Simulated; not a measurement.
**Ga, A15: geometry optimisation**

Computed with an electronic-structure code, DFT, PBEsol, plane waves (420 eV) with PAW, scalar-relativistic. The PAW files were generated under PBE, with cores re-solved for the functional.

k-point mesh 5×5×5, Fermi-Dirac smearing 0.1 eV, no spin polarisation. Cell and atoms relax.

Starting structure:

```yaml
crystal:
  lattice:
    - [5.39194, 0.00000, 0.00000]
    - [0.00000, 5.39194, 0.00000]
    - [0.00000, 0.00000, 5.39194]
  atoms:
    - { symbol: Ga, position: [0.00000, 0.00000, 0.00000] }
    - { symbol: Ga, position: [0.50000, 0.50000, 0.50000] }
    - { symbol: Ga, position: [0.25000, 0.00000, 0.50000] }
    - { symbol: Ga, position: [0.75000, 0.00000, 0.50000] }
    - { symbol: Ga, position: [0.50000, 0.25000, 0.00000] }
    - { symbol: Ga, position: [0.50000, 0.75000, 0.00000] }
    - { symbol: Ga, position: [0.00000, 0.50000, 0.25000] }
    - { symbol: Ga, position: [0.00000, 0.50000, 0.75000] }
```

Task: What cell does the relaxation end in?

Result: Pm-3n with a = 5.263 Å; 18.22 Å³ per atom against 19.59 at the start (-7.0 %).

Task: How much energy does the relaxation gain?

Result: 16.1 meV per atom.

Timing: the PBEsol relaxation behind this (8 atoms in its input) needed 9.1 s of wall time on 4 threads of AMD EPYC 7R43 (Zen 3), with a peak memory of 0.64 GiB. Command: `dft run input.yaml --threads 4 --pin off --max-ram 8192MiB --backend cpu --events-out ev --progress --plain --runs-dir out`. The host was shared with other jobs. The program was a development build.
